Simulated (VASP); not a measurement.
Co2Si12H (an interface model), 15 atoms in the cell. The cell holds a interface, 15 atoms: a = 3.832 Å, b = 3.832 Å, c = 30.340 Å, α = 90.00°, β = 90.00°, γ = 120.00°. The cell was built by a generator and needn't be a form met in nature.

```yaml
Program: VASP 6.6.1
Task: work function
Functional: PBE
Dispersion: D3(BJ)
Potentials_or_basis: VASP PAW PBE potentials, release 64 (Si, Co, H)
Cutoff: 520 eV
k_mesh: 10 × 10 × 1
Occupations: methfessel-paxton, width 0.1 eV
Spin: no spin polarisation
Dipole_correction: yes
Further_INCAR_settings: ALGO = Fast; EDIFF = 1e-06
```

Potentials or basis: VASP PAW PBE potentials, release 64 (Si, Co, H).

The run is started by

```sh
$ cat potpaw_PBE.64/Si/POTCAR potpaw_PBE.64/Co/POTCAR potpaw_PBE.64/H/POTCAR > POTCAR
$ mpirun -np 1 vasp_std > vasp.out
```

Hardware: 1 thread of Intel(R) Xeon(R) Platinum 8488C (Sapphire Rapids), on a shared host.

Q: Estimate the wall time of this run.

A: It took 15 min on 1 thread of Intel(R) Xeon(R) Platinum 8488C (Sapphire Rapids), on a shared host, peak memory 0.57 GiB. Counts: scf iterations 31, k points 14.
